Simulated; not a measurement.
All numbers below come from DFT PBE, scalar-relativistic, plane waves, PAW. Settings: cutoff 420 eV, Γ-centred meshes spaced at most about 0.3 Å⁻¹, and about 0.25 Å⁻¹ or finer for metals (2π included), Gaussian smearing. No spin polarisation.

All energies are static (0 K, no zero-point motion).

Compare these two cells of BaTa3O2, each relaxed at this level.

A.

```cif
data_structure
_symmetry_space_group_name_H-M 'Cmmm'
_symmetry_Int_Tables_number 65
_cell_length_a 5.8364
_cell_length_b 13.0568
_cell_length_c 2.8868
_cell_angle_alpha 90.000
_cell_angle_beta 90.000
_cell_angle_gamma 90.000
_cell_volume 219.99
loop_
_atom_site_label
_atom_site_type_symbol
_atom_site_symmetry_multiplicity
_atom_site_Wyckoff_symbol
_atom_site_fract_x
_atom_site_fract_y
_atom_site_fract_z
_atom_site_occupancy
Ba1 Ba 2 b 0.50000 0.00000 0.00000 1
Ta1 Ta 4 i 0.50000 0.30748 0.00000 1
Ta2 Ta 2 d 0.00000 0.00000 0.50000 1
O1 O 4 f 0.25000 0.25000 0.50000 1
```

B.

```cif
data_structure
_symmetry_space_group_name_H-M 'R-3m:H'
_symmetry_Int_Tables_number 166
_cell_length_a 5.3745
_cell_length_b 5.3745
_cell_length_c 19.2403
_cell_angle_alpha 90.000
_cell_angle_beta 90.000
_cell_angle_gamma 120.000
_cell_volume 481.31
loop_
_atom_site_label
_atom_site_type_symbol
_atom_site_symmetry_multiplicity
_atom_site_Wyckoff_symbol
_atom_site_fract_x
_atom_site_fract_y
_atom_site_fract_z
_atom_site_occupancy
Ba1 Ba 3 a 0.00000 0.00000 0.00000 1
Ta1 Ta 9 d 0.83333 0.16667 0.16667 1
O1 O 6 c 0.66667 0.33333 0.09071 1
```

Question: Which is lower in energy, and by how much?

Answer: A is lower, by 245 meV/atom. A has space group Cmmm (No. 65), 18.3 Å³/atom and no gap on its mesh; B has space group R-3m (No. 166), 26.7 Å³/atom and no gap. Counting O atoms around Ba and Ta (those within 1.25 times the shortest such distance or 1.15 times the sum of covalent radii, 1.27 where that leaves under three; the shortest distance is added where it exceeds 1.18 times the sum of covalent radii; a slash parts the counts of unlike sites), A has Ba 8 from 3.9 Å, Ta 4/4 from 3.6 Å and B has Ba 6 from 3.6 Å, Ta 2. The denser one is the lower, and pressure would at first widen the difference. Both come from invented guesses.

These runs have no spin–orbit coupling, which can matter for Ta. In Cmmm, R-3m an odd number of electrons in the primitive cell allows no gap without spin; a larger cell or a magnetic state could open one. A magnetic state wasn't ruled out in cells without spin, among them Cmmm, R-3m. Cells relaxed within their symmetry can be saddle points.
